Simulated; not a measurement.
V started on a Si site in chalcopyrite ZnSiP2, 64 atoms, charge 0

All numbers come from an electronic-structure code (PAW, plane waves, no spin–orbit coupling) at the single k point (¼, ¼, ¼) without its symmetry partners. The atoms were relaxed with PBEsol in a fixed cell; other functionals are single points on those atoms unless said otherwise. The valence top and gap of the host come from the perfect supercell at Γ, which can miss a band edge that doesn't fold there, PBEsol gap 1.13 eV, r²SCAN gap 1.50 eV.

Cell: a = 10.705 Å, b = 10.705 Å, c = 10.445 Å, α = 90.00°, β = 90.00°, γ = 90.00°.

Nearest atoms after relaxation, from the placed atom (for vacancies from the middle of the vacant sites): P at 2.28 Å, P at 2.28 Å, P at 2.28 Å, P at 2.28 Å.

Chemical potentials μ are those of reference phases of the elements at zero temperature by the same functional (the usual solids, diamond for C, grey Sn, and the molecules H2, N2, O2, F2, Cl2, Br2 and S8).

```
functional  E(defect) − E(host) − Σ nμ + q·E_VBM (eV)  monopole (eV)  alignment (eV)  formation energy at E_F = VBM (eV)  moment (μB)             wall time, shared host
    PBEsol                                       1.20           0.00            0.00                                1.20          1.0  12 s on NVIDIA GB200 (relaxation)
    r²SCAN                                       0.78           0.00            0.00                                0.78          1.0              8.4 s on NVIDIA GB200
```

r²SCAN one-electron levels near the gap (the ten most localised at most), from the host's valence top:

```csv
level (eV),spin,filling,atoms sharing it,element of the atom with most weight
-0.06,up,1.00,4.9,V
0.66,up,0.00,3.0,V
1.36,down,0.00,2.9,V
1.45,up,0.00,5.1,V
1.53,up,0.00,5.9,V
1.66,down,0.00,6.2,V
1.74,up,0.00,9.1,V
```

All elements are taken at their own reference at once; growth conditions shift these energies, within the limits that competing phases set.

One k point and a cell of this size can leave errors of several tenths of an eV in such numbers.
